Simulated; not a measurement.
## MnAs: pressure against volume scale

Periodic Kohn-Sham DFT of a crystal at fixed atoms, scaled to volume_scale times the given cell; pressure positive in compression, energy less spherical unpolarised free atoms, largest_vzz the field gradient of largest size among the nuclei. The results are calculated, by an electronic-structure code.

The cell before it is scaled or strained (space group Fm-3m, No. 225):
```
cell vectors (Å)
   0.0000     2.5830     2.5830
   2.5830     0.0000     2.5830
   2.5830     2.5830     0.0000
atoms (fractions of the cell vectors)
Mn  0.00000  0.00000  0.00000
As  0.50000  0.50000  0.50000
```

Settings of every row: method frozen-core PAW; functional PBE; relativity scalar; k mesh 12x12x12; filling fermi-dirac; smearing width 0.08 eV; wave cutoff 420 eV; paw set soft_2.

Atom:
| element | start moment (bohr magneton) |
| --- | --- |
| Mn | 4 |
| As | 0 |

Limits: the cell comes from a prototype or a list of computed structures and needn't be the stable phase; with one magnetic atom in the cell only parallel moments are possible.

| row | volume scale | V (Å³/atom) | pressure (GPa) | cell moment (bohr magneton) |
| --- | --- | --- | --- | --- |
| 1 | 0.95 | 16.372 | 4.166 | 3.545 |
| 2 | 0.975 | 16.803 | ? | ? |
| 3 | 1 | 17.233 | 0.004 | 3.687 |
| 4 | 1.025 | 17.664 | -1.763 | 3.741 |
| 5 | 1.05 | 18.095 | -3.341 | 3.788 |

Question: what pressure should row 2 give?

Worked fit of pressure. Take u = (V_r/V)^(2/3) − 1 with V_r = 17.449 Å³ an atom, which is twice the finite (Eulerian) strain; such expansions in the strain, on which the Birch-Murnaghan equation of state is built, carry the rest volume and the bulk modulus. The shown rows have u = 0.04339, 0.00834, -0.00813, -0.02394. Least squares give pressure = −0.9059 + 107.125 × u + 225.11 × u² GPa; a straight line predicts inner rows, each left out in turn, worse (root mean square 0.16 against 0.0022 GPa). The rows lie off it by 0.000, 0.001, -0.001, 0.000. The pressure vanishes at u = 0.0083, or V = 17.23 Å³ an atom, and there the bulk modulus at fixed shape and fractions is B = −V dP/dV = (2/3)(1 + u) dP/du = 74.5 GPa. The withheld row has u = 0.02547, so the fit gives −0.9059 + 107.125 × (0.02547) + 225.11 × (0.02547)² = 1.969 GPa.

The calculation gave 1.979 GPa. The fit lies 0.010 GPa (0.13 % of the column's range) below it; its largest miss of a shown row is 0.001 GPa.

The other values of row 2: cell moment 3.623 bohr magneton.

Timing: 5 timed runs behind this (inputs of 2 atoms) took 8.7 to 20 s of wall time each (median 9.4 s), on one thread (processor not recorded). Launch command: `dft run input.yaml --threads 1 --pin off --max-ram 3072MiB --backend cpu --events-out ev --progress --plain --runs-dir out`. The program was a development build.
